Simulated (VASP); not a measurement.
# ZrO₂: convergence, self-consistent run

ZrO₂, Fm-3m (no. 225), 3 atoms in the cell. R2SCAN; PAW potentials Zr_sv, O (PBE set). VASP 6.6.1.

Wanted: energy within 0.2 meV/atom; levels at the zone centre within 0.003 eV.

What the run is for: comparing ways to start.

Levels at the zone centre: counted from the valence top at that point.

POSCAR:
```
ZrO2
1.0
    0.0000000000      2.5450727058      2.5450727058
    2.5450727058      0.0000000000      2.5450727058
    2.5450727058      2.5450727058      0.0000000000
Zr O
1 2
Direct
    0.0000000000      0.0000000000      0.0000000000
    0.7500000000      0.7500000000      0.7500000000
    0.2500000000      0.2500000000      0.2500000000
```

## How the run starts

| How the run starts | Energy less reference (meV/atom) | Levels at the zone centre, largest deviation (eV) | Time (s) |
|---|---|---|---|
| from scratch: 19 SCF iterations | 0.00 | 0.0000 | 70 |
| PBE orbitals (WAVECAR): 13 + 9 SCF iterations (time of both runs) | 0.00 | 0.0008 | 49 |
| PBE density (CHGCAR): 13 + 20 SCF iterations (time of both runs) | 0.00 | 0.0010 | 86 |
| loose PBE orbitals: 11 + 9 SCF iterations (time of both runs) | 0.00 | 0.0008 | 51 |

## Question

For each series: keep the first row unless others stay within half of the tolerance and take at least 30 % less time, and then take the fastest.

## Answer

- How the run starts: PBE orbitals (WAVECAR): 13 + 9 SCF iterations (time of both runs)

## All choices together

| Input | Energy less reference (meV/atom) | Levels at the zone centre, largest deviation (eV) | Time (s) |
|---|---|---|---|
| chosen settings | 0.00 | 0.0008 | 49 |
| reference settings throughout | 0.00 | 0.0000 | 70 |

The tolerance is met.

Values of the reference run: Levels at the zone centre: 0, 0, 4.421 eV from the valence top at Gamma.

## The input

INCAR.step1:
```
ALGO = Normal
EDIFF = 1E-5
EFERMI = MIDGAP
ENCUT = 580
GGA = PE
GGA_COMPAT = False
ISIF = 2
ISMEAR = 0
LASPH = True
LCHARG = True
LREAL = False
LWAVE = True
NELM = 120
PREC = Accurate
SIGMA = 0.03
```

INCAR.step2:
```
ALGO = Normal
EDIFF = 1E-6
EFERMI = MIDGAP
ENCUT = 580
GGA_COMPAT = False
ISIF = 2
ISMEAR = 0
ISTART = 1
LASPH = True
LCHARG = False
LMIXTAU = True
LREAL = False
LWAVE = False
METAGGA = R2SCAN
NELM = 120
PREC = Accurate
SIGMA = 0.03
```

KPOINTS:
```
k-points
0
Gamma
  8 8 8
```

Commands (each step's output is kept before the next begins):
```
cat potpaw_PBE.64/Zr_sv/POTCAR potpaw_PBE.64/O/POTCAR > POTCAR
cp INCAR.step1 INCAR
mpirun -np 1 vasp_std > vasp.out
cp INCAR.step2 INCAR
mpirun -np 1 vasp_std > vasp.out
```

The chosen input took VASP 6.6.1 49 s on 1 core (Intel Xeon Platinum 8488C (Sapphire Rapids)), a shared host.
